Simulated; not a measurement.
A generator proposed this cell of SnSe₂.

```cif
data_structure
_symmetry_space_group_name_H-M 'R3m:H'
_symmetry_Int_Tables_number 160
_cell_length_a 3.1463
_cell_length_b 3.1463
_cell_length_c 18.6616
_cell_angle_alpha 90.000
_cell_angle_beta 90.000
_cell_angle_gamma 120.000
_cell_volume 159.99
loop_
_atom_site_label
_atom_site_type_symbol
_atom_site_symmetry_multiplicity
_atom_site_Wyckoff_symbol
_atom_site_fract_x
_atom_site_fract_y
_atom_site_fract_z
_atom_site_occupancy
Sn1 Sn 3 a 0.66667 0.33333 0.24999 1
Se1 Se 3 a 0.66667 0.33333 0.00000 1
Se2 Se 3 a 0.33333 0.66667 0.16880 1
```

Computed with DFT PBE+D3(BJ), scalar-relativistic, plane waves, PAW. Cutoff 420 eV; k points 6×6×6 on the computed 3-atom cell (Γ-centred); Gaussian smearing, width 0.10 eV; no spin polarisation.

Energies over the elements count from the elements' standard structures at the same level, with no fitted energy shifts. The references include grey tin.

**Question.** Estimate its pressure, forces and energy as it stands.

**Answer.** The pressure is 74.1 GPa (the mean over three directions, positive in compression), the largest force is 8.19 eV/Å, and the energy is +1.50 eV/atom against the elements. The shortest distance is 2.37 Å.

**Question.** How much does it gain on relaxing, and where does it end?

**Answer.** Relaxing gains about 1.7 eV/atom (the start's value is from the coarse mesh, so the gain is rough) in 17 ionic steps and ends at −0.18 eV/atom on the finer mesh. The symmetry stays R3m (No. 160). The end has the 3R molybdenite type. The volume per atom grows by 36.4 %, from 17.8 to 24.3 Å³. The shortest distance goes from 2.37 Å (Sn–Se) to 2.80 Å (Sn–Se). The ratio c/a of the conventional cell changes by a factor of 0.75. Conventional cell: a = 3.839 Å, c = 17.105 Å. Sn has 6 Se at 2.80–2.83 Å; Se on its first site is surrounded by 3 Sn at 2.80 Å and 3 Se at 3.15 Å; Se on its second site is surrounded by 3 Sn at 2.83 Å and 3 Se at 3.15 Å.

The last run used a 12×12×12 mesh for its 3-atom cell and Gaussian smearing of 0.10 eV. The relaxation can't lower the symmetry of the start. Symmetry constrained the relaxation, so the result can be a saddle point.

Wall times with 3 atoms in the input, where recorded: PBE+D3(BJ) single point, 6.3 s; PBE+D3(BJ) cell relaxation (2 runs), 70 s to 2.3 min each. They ran on one thread of Intel Xeon at 2.7 GHz. Launch command: `dft run input.yaml --threads 1 --pin off --max-ram 2560MiB --backend cpu --events-out ev --progress --plain --runs-dir out`. Each time covers all that its run computed. The hosts were shared, and the program was a development build.
